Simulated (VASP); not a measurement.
# CsPbCl3 (Pm-3m) in VASP: a series of runs

The runs below take CsPbCl3 through single point, relaxation of cell and atoms, with LDA, PBE.

Everything below comes from runs of VASP 6.6.1. Logs are shortened: lines on timing, memory, paths and dates and some standing lists are left out, and cuts for length are marked.

## (1) The crystal as given

Symmetry: Pm-3m, No. 221, cubic system. The conventional cell has a = 5.521 Å, b = 5.521 Å, c = 5.521 Å, α = 90.00°, β = 90.00°, γ = 90.00°. Cs (site symmetry m-3m) is surrounded by 12 Cl at 3.90 Å. Pb (site symmetry m-3m) has 6 Cl at 2.76 Å as nearest neighbours. Around Cl (site symmetry 4/mmm) lie 2 Pb at 2.76 Å.

The cell was built by a generator and needn't be a form met in nature.

## (2) Single point, LDA

Contents of INCAR:

```
SYSTEM = CsPbCl3
PREC     = Accurate       ! precision mode
ENCUT    = 520            ! plane-wave cutoff, eV
EDIFF    = 1E-7           ! SCF threshold, eV
ISMEAR   = 0              ! smearing method
SIGMA    = 0.01           ! smearing width, eV
LREAL    = .FALSE.        ! projectors in reciprocal space
LASPH    = .TRUE.         ! aspherical terms in the spheres
NELM     = 100            ! most SCF steps
ALGO     = Normal         ! electronic algorithm
ISIF     = 2              ! what is computed and relaxed
LWAVE    = .FALSE.        ! write WAVECAR
LCHARG   = .FALSE.        ! write CHGCAR
GGA      = CA             ! functional
NBANDS   = 30             ! bands
```

Contents of KPOINTS:

```
regular mesh
0
G
  6 6 6
  0 0 0
```

Contents of POSCAR:

```
CsPbCl3
1.0
    5.5209658916      0.0000000000      0.0000000000
    0.0000000000      5.5209658916      0.0000000000
    0.0000000000      0.0000000000      5.5209658916
Cs Pb Cl
1 1 3
Direct
    0.5000000000      0.5000000000      0.5000000000
    0.0000000000      0.0000000000      0.0000000000
    0.5000000000      0.0000000000      0.0000000000
    0.0000000000      0.5000000000      0.0000000000
    0.0000000000      0.0000000000      0.5000000000
```

Potentials or basis: VASP PAW LDA potentials, release 64 (Cs_sv, Pb_d, Cl).

Started as:

```console
cat potpaw_LDA.64/Cs_sv/POTCAR potpaw_LDA.64/Pb_d/POTCAR potpaw_LDA.64/Cl/POTCAR > POTCAR
mpirun -np 1 vasp_std > vasp.out
```

OUTCAR:

```text
SYSTEM = CsPbCl3
   PREC = Accurate
   ENCUT = 520
   EDIFF = 1E-7
   ISMEAR = 0
   LREAL = .FALSE.
   LASPH = .TRUE.
   NELM = 100
   ISIF = 2
   GGA = CA

 ion  position               nearest neighbor table
   1  0.500  0.500  0.500-
   2  0.000  0.000  0.000-   3 2.76   4 2.76   5 2.76   5 2.76   4 2.76   3 2.76
   3  0.500  0.000  0.000-   2 2.76   2 2.76
   4  0.000  0.500  0.000-   2 2.76   2 2.76
   5  0.000  0.000  0.500-   2 2.76   2 2.76

  LATTYP: Found a simple cubic cell.
 ALAT       =     5.5209658916

  Lattice vectors:

 A1 = (   5.5209658916,   0.0000000000,   0.0000000000)
 A2 = (   0.0000000000,   5.5209658916,   0.0000000000)
 A3 = (   0.0000000000,   0.0000000000,   5.5209658916)

Analysis of symmetry for initial positions (statically):
=====================================================================
 Subroutine PRICEL returns:
 Original cell was already a primitive cell.

 Routine SETGRP: Setting up the symmetry group for a
 simple cubic supercell.

 Subroutine GETGRP returns: Found 48 space group operations
 (whereof 48 operations were pure point group operations)
 out of a pool of 48 trial point group operations.

The static configuration has the point symmetry O_h .

Analysis of symmetry for dynamics (positions and initial velocities):
=====================================================================
 Subroutine PRICEL returns:
 Original cell was already a primitive cell.

 Routine SETGRP: Setting up the symmetry group for a
 simple cubic supercell.

 Subroutine GETGRP returns: Found 48 space group operations
 (whereof 48 operations were pure point group operations)
 out of a pool of 48 trial point group operations.

The dynamic configuration has the point symmetry O_h .

 Subroutine INISYM returns: Found 48 space group operations
 (whereof 48 operations are pure point group operations),
 and found     1 'primitive' translations

----------------------------------------------------------------------------------------

                                     Primitive cell

  volume of cell :     168.2849

  direct lattice vectors                    reciprocal lattice vectors
     5.520965892  0.000000000  0.000000000     0.181127726  0.000000000  0.000000000
     0.000000000  5.520965892  0.000000000     0.000000000  0.181127726  0.000000000
     0.000000000  0.000000000  5.520965892     0.000000000  0.000000000  0.181127726

  length of vectors
[... 86 lines left out ...]
   NSW    =      0    number of steps for IOM
   IBRION =     -1    ionic relax: 0-MD 1-quasi-New 2-CG
   NFREE  =      0    steps in history (QN), initial steepest desc. (CG)
   ISIF   =      2    stress and relaxation
   ISYM   =      2    0-nonsym 1-usesym 2-fastsym
   POTIM  = 0.5000    time-step for ionic-motion
   TEBEG  =    0.0;   TEEND  =   0.0 temperature during run
   PSTRESS=    0.0 pullay stress
   NELECT =      44.0000    total number of electrons
   NUPDOWN=      -1.0000    fix difference up-down
   EMIN   =  10.00;   EMAX   =-10.00  energy-range for DOS
   EFERMI =   0.00;   METHOD = LEGACY
   ISMEAR =     0;   SIGMA  =   0.01  broadening in eV -4-tet -1-fermi 0-gaus
   EFERMI_NEDOS =   21; number of points for ismear=-14 and -15
   IALGO  =     38    algorithm
   IMIX   =      4    mixing-type and parameters
     AMIX     =   0.40;   BMIX     =  1.00
     AMIX_MAG =   1.60;   BMIX_MAG =  1.00
  volume/ion in A,a.u.               =      33.66       227.13
  Fermi-wavevector in a.u.,A,eV,Ry     =   1.046833  1.978227 14.910066  1.095859
  Thomas-Fermi vector in A             =   2.181688
   LORBIT       =      0    0 simple, 1 ext, 2 COOP (PROOUT), +10 PAW based schemes
   GGA     = CA    functional components
   LHFCALC =     F    Hartree Fock is set to
   AEXX    =    0.0000 exact exchange contribution
   IVDW    =     0    specifies the selected vdW correction
   LEPSILON=     F    determine dielectric tensor
   LRPA    =     F    only Hartree local field effects (RPA)
 non-spin polarized calculation
 Gauss-broadening in eV      SIGMA  =   0.01
  energy-cutoff  :      520.00
  volume of cell :      168.28
 maximum number of plane-waves:      4632
 NGX is ok and might be reduce to    42
   NGX = 21   NGY = 21   NGZ = 21

 number of electron      43.9999984 magnetization

 Free energy of the ion-electron system (eV)
  ---------------------------------------------------
  ext. energy  EPLUGINS =         0.00000000
  ---------------------------------------------------
  free energy    TOTEN  =       -19.42948315 eV

  energy without entropy =      -19.42948315  energy(sigma->0) =      -19.42948315

 E-fermi :   2.3223     XC(G=0):  -8.4738

 val. band max:        2.1815925150   @ k =   0.5000   0.5000   0.5000
 cond. band min:       3.6821683306   @ k =   0.5000   0.5000   0.5000
 fundamental gap:      1.5005758157
 Fermi energy:         2.3222857451

 k-point     1 :       0.0000    0.0000    0.0000
  band No.  band energies     occupation
      1     -19.3516      2.00000
      2     -14.8704      2.00000
      3     -14.8704      2.00000
      4     -14.5455      2.00000
      5     -14.5455      2.00000
      6     -14.5455      2.00000
[... 649 lines left out ...]
     29       7.2988      0.00000
     30       8.6137      0.00000

------------------------ aborting loop because EDIFF is reached ----------------------------------------

  FORCE on cell =-STRESS in cart. coord.  units (eV):
  Direction    XX          YY          ZZ          XY          YZ          ZX
  --------------------------------------------------------------------------------------
  -------------------------------------------------------------------------------------
  Total        0.0167220      0.0167220      0.0167220     -0.0000000     -0.0000000      0.0000000
  in kB        0.1592034      0.1592034      0.1592034     -0.0000000     -0.0000000      0.0000000
  external PRESSURE =       0.1592034 kB  Pullay stress =       0.0000000 kB

 VOLUME and BASIS-vectors are now :
 -----------------------------------------------------------------------------
  energy-cutoff  :      520.00
  volume of cell :      168.28
      direct lattice vectors                 reciprocal lattice vectors
     5.520965892  0.000000000  0.000000000     0.181127726  0.000000000  0.000000000
     0.000000000  5.520965892  0.000000000     0.000000000  0.181127726  0.000000000
     0.000000000  0.000000000  5.520965892     0.000000000  0.000000000  0.181127726

 POSITION                                       TOTAL-FORCE (eV/Angst)
 -----------------------------------------------------------------------------------
      2.76048      2.76048      2.76048         0.000000      0.000000      0.000000
      0.00000      0.00000      0.00000         0.000000      0.000000      0.000000
      2.76048      0.00000      0.00000         0.000000      0.000000      0.000000
      0.00000      2.76048      0.00000         0.000000      0.000000      0.000000
      0.00000      0.00000      2.76048         0.000000      0.000000      0.000000
 -----------------------------------------------------------------------------------
    total drift:                                0.000000      0.000000     -0.000000

  FREE ENERGIE OF THE ION-ELECTRON SYSTEM (eV)
  ---------------------------------------------------
  free  energy   TOTEN  =       -19.4294831481 eV

  energy  without entropy=      -19.4294831481  energy(sigma->0) =      -19.42948315
```

stdout:

```text
POSCAR found type information on POSCAR CsPbCl
 POSCAR found :  3 types and       5 ions
 scaLAPACK will be used
 LDA part: xc-table for (Slater(with rela. corr.)+CA(PZ))
 , standard interpolation
 POSCAR, INCAR and KPOINTS ok, starting setup
 FFT: planning ... GRIDC
 FFT: planning ... GRID_SOFT
 FFT: planning ... GRID
 WAVECAR not read
 entering main loop
```

It took 52 s on 1 thread of AMD EPYC 9R45 (Zen 5), shared host; peak memory 0.24 GiB.

What came out:

```yaml
Free_energy: -19.4295 eV
Pressure: 0.0 GPa
Band_gap_on_the_k_mesh: 1.50 eV, direct
```

Caveat: spin-orbit coupling is left out, which as a rule narrows the gap of such compounds by several tenths of an eV.

## (3) Relaxation of cell and atoms, LDA

This run uses another cell than the first one, of 35.22 Å³/atom, 1.046 times its volume.

Contents of INCAR:

```
  PREC = Accurate
  ENCUT = 600
  EDIFF = 1E-6
  ISMEAR = 0
  SIGMA = 0.01
  LREAL = False
  LASPH = True
  NELM = 100
  ALGO = Fast
  ISIF = 3
  LWAVE = False
  LCHARG = False
  GGA = CA
  IBRION = 2
  NSW = 80
  EDIFFG = -0.005
```

Contents of KPOINTS:

```
regular mesh
0
Gamma
  6 6 6
```

Changes to POSCAR since step 2:

```diff
@@ -2,5 +2,5 @@
 1.0
-    5.5209658916      0.0000000000      0.0000000000
-    0.0000000000      5.5209658916      0.0000000000
-    0.0000000000      0.0000000000      5.5209658916
+    5.6050000000      0.0000000000      0.0000000000
+    0.0000000000      5.6050000000      0.0000000000
+    0.0000000000      0.0000000000      5.6050000000
 Cs Pb Cl
```

Potentials or basis: VASP PAW LDA potentials, release 64 (Cs_sv, Pb_d, Cl).

Started as:

```console
cat potpaw_LDA.64/Cs_sv/POTCAR potpaw_LDA.64/Pb_d/POTCAR potpaw_LDA.64/Cl/POTCAR > POTCAR
mpirun -np 1 vasp_std > vasp.out
```

It took 4.3 min on 1 thread of AMD EPYC 9R45 (Zen 5), shared host; peak memory 0.31 GiB.

It converged, with:

| Property | Result |
| --- | --- |
| Free energy | -19.4305 eV |
| Relaxed volume | 33.73 Å³/atom |
| Relaxed cell | a = 5.525 Å, b = 5.525 Å, c = 5.525 Å, α = 90.00°, β = 90.00°, γ = 90.00° |
| Space group after relaxing (to 0.05 Å) | Pm-3m (No. 221) |
| Energy gained by relaxing | 5.6 meV/atom |
| Ionic steps | 5 |
| Pressure after relaxing | 0.0 GPa |
| Band gap on the k mesh | 1.51 eV, direct |

The path:
| step | energy change (eV) | largest force (eV/Å) | pressure (GPa) | volume (Å³) |
| --- | --- | --- | --- | --- |
| 1 | 0.0000 | 0.0000 | -1.15 | 176.09 |
| 2 | -0.0273 | 0.0000 | -0.13 | 169.71 |
| 3 | -0.0278 | 0.0000 | -0.08 | 169.10 |
| 4 | -0.0276 | 0.0000 | 0.13 | 167.89 |
| 5 | -0.0279 | 0.0000 | -0.01 | 168.65 |

Final structure:
```yaml
crystal:
  lattice:
    - [5.52497, 0.00000, 0.00000]
    - [0.00000, 5.52497, 0.00000]
    - [0.00000, 0.00000, 5.52497]
  atoms:
    - { symbol: Cs, position: [0.50000, 0.50000, 0.50000] }
    - { symbol: Pb, position: [0.00000, 0.00000, 0.00000] }
    - { symbol: Cl, position: [0.50000, 0.00000, 0.00000] }
    - { symbol: Cl, position: [0.00000, 0.50000, 0.00000] }
    - { symbol: Cl, position: [0.00000, 0.00000, 0.50000] }
```

Levels at points of the mesh, in eV from the valence-band top:
| k point | band 20 | band 21 | band 22 | band 23 | band 24 | band 25 |
| --- | --- | --- | --- | --- | --- | --- |
| (0.00, 0.00, 0.00) | -2.85 | -2.85 | -2.85 | 2.72 | 3.67 | 3.67 |
| (0.50, 0.00, 0.00) | -2.99 | -2.99 | -1.86 | 2.76 | 4.15 | 4.69 |
| (0.50, 0.50, 0.00) | -3.05 | -2.52 | -0.90 | 2.19 | 2.19 | 4.65 |
| (0.50, 0.50, 0.50) | -2.50 | -2.50 | 0.00 | 1.51 | 1.51 | 1.51 |

Caveat: spin-orbit coupling is left out, which as a rule narrows the gap of such compounds by several tenths of an eV. A k mesh can miss the band edges.

## (4) Single point, PBE

This run uses another cell than the first one, of 35.48 Å³/atom, 1.054 times its volume.

Contents of INCAR:

```
SYSTEM = CsPbCl3
PREC     = Accurate       ! precision mode
ENCUT    = 520            ! plane-wave cutoff, eV
EDIFF    = 1E-7           ! SCF threshold, eV
ISMEAR   = 0              ! smearing method
SIGMA    = 0.01           ! smearing width, eV
LREAL    = .FALSE.        ! projectors in reciprocal space
LASPH    = .TRUE.         ! aspherical terms in the spheres
NELM     = 60             ! most SCF steps
ALGO     = Fast           ! electronic algorithm
ISIF     = 2              ! what is computed and relaxed
LWAVE    = .FALSE.        ! write WAVECAR
LCHARG   = .FALSE.        ! write CHGCAR
GGA      = PE             ! functional
NBANDS   = 30             ! bands
```

Contents of KPOINTS:

```
Automatic mesh
0
G
  6 6 6
  0 0 0
```

Changes to POSCAR since step 3:

```diff
@@ -2,5 +2,5 @@
 1.0
-    5.6050000000      0.0000000000      0.0000000000
-    0.0000000000      5.6050000000      0.0000000000
-    0.0000000000      0.0000000000      5.6050000000
+    5.6186544532      0.0000000000      0.0000000000
+    0.0000000000      5.6186544532      0.0000000000
+    0.0000000000      0.0000000000      5.6186544532
 Cs Pb Cl
```

Potentials or basis: VASP PAW PBE potentials, release 64 (Cs_sv, Pb_d, Cl).

Started as:

```console
cat potpaw_PBE.64/Cs_sv/POTCAR potpaw_PBE.64/Pb_d/POTCAR potpaw_PBE.64/Cl/POTCAR > POTCAR
mpirun -np 1 vasp_std > vasp.out
```

Wall time 65 s (1 thread of AMD EPYC 9R45 (Zen 5), shared host); peak memory 0.29 GiB.

The run converged. Its results:

| Property | Result |
| --- | --- |
| Free energy | -17.5134 eV |
| Pressure | 1.5 GPa |
| Band gap on the k mesh | 1.97 eV, direct |

Levels at points of the mesh, in eV from the valence-band top:
```csv
k point,band 19,band 20,band 21,band 22,band 23,band 24,band 25,band 26
"(0.00, 0.00, 0.00)",-2.59,-2.49,-2.49,-2.49,3.38,4.33,4.33,5.25
"(0.50, 0.00, 0.00)",-2.69,-2.60,-2.60,-1.66,3.05,4.72,5.23,5.34
"(0.50, 0.50, 0.00)",-2.78,-2.71,-2.18,-0.81,2.55,2.55,4.95,5.41
"(0.50, 0.50, 0.50)",-2.17,-2.17,-2.17,0.00,1.97,1.97,1.97,5.15
```

Caveat: spin-orbit coupling is left out, which as a rule narrows the gap of such compounds by several tenths of an eV. A k mesh can miss the band edges.

## (5) The runs side by side

| task | level | potentials or basis | cell | cutoff (eV) | gap on the mesh (eV) | pressure (GPa) |
| --- | --- | --- | --- | --- | --- | --- |
| single point | LDA | VASP PAW LDA potentials, release 64 (Cs_sv, Pb_d, Cl) | Pm-3m, 33.66 Å³/atom | 520 | 1.50 | 0.0 |
| relaxation of cell and atoms | LDA | VASP PAW LDA potentials, release 64 (Cs_sv, Pb_d, Cl) | relaxed | 600 | 1.51 | 0.0 |
| single point | PBE | VASP PAW PBE potentials, release 64 (Cs_sv, Pb_d, Cl) | Pm-3m, 35.48 Å³/atom | 520 | 1.97 | 1.5 |

Alike in all rows: no spin polarisation; k mesh 6 × 6 × 6; smearing gaussian 0.01 eV.

Caveats: spin-orbit coupling is left out, which as a rule narrows the gap of such compounds by several tenths of an eV.

Total energies depend on the potentials used, so only differences within one code and one set of settings carry meaning.
